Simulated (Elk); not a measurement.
In a virtual crystal each site holds one averaged atom with a fractional nuclear charge, a model of a random alloy or of doping without local disorder.

Elk 11.2.3 (with local patches), all-electron APW+lo, LDA, scalar-relativistic bands, R·Kmax = 7.5, lmax = 8, energies extrapolated to zero smearing, Fermi–Dirac smearing of 0.082 eV, spheres of 2.35 bohr, meshes bcc 18×18×18, fcc 17×17×17, hcp 16×16×9; all structures at 13.83 Å³/atom, hcp at c/a = 1.62. For eight real non-magnetic metals such differences agreed with a second LAPW code within 2 meV/atom on the same meshes, but the meshes themselves leave up to 10 meV/atom. N(EF) comes from the interpolated density of states. The volume was set, not relaxed.

| structure | E − E(bcc, no spin) (meV/atom) | N(EF), interpolated DOS (states/eV/atom) |
| --- | --- | --- |
| bcc | 0.0 | 1.97 |
| fcc | 222.7 | 1.76 |
| hcp | 258.1 | 2.00 |

Q: Which nuclear charge gives this table?

A: Z = 22.91, between Ti and V. Other candidates weren't computed, and some may come near.

Time and hardware: 3 timed runs behind this took 12 to 30 s of wall time each, on one thread of Arm Neoverse V2. Launch command: `OMP_NUM_THREADS=1 elk`. The hosts were shared with other jobs, which can slow a run.
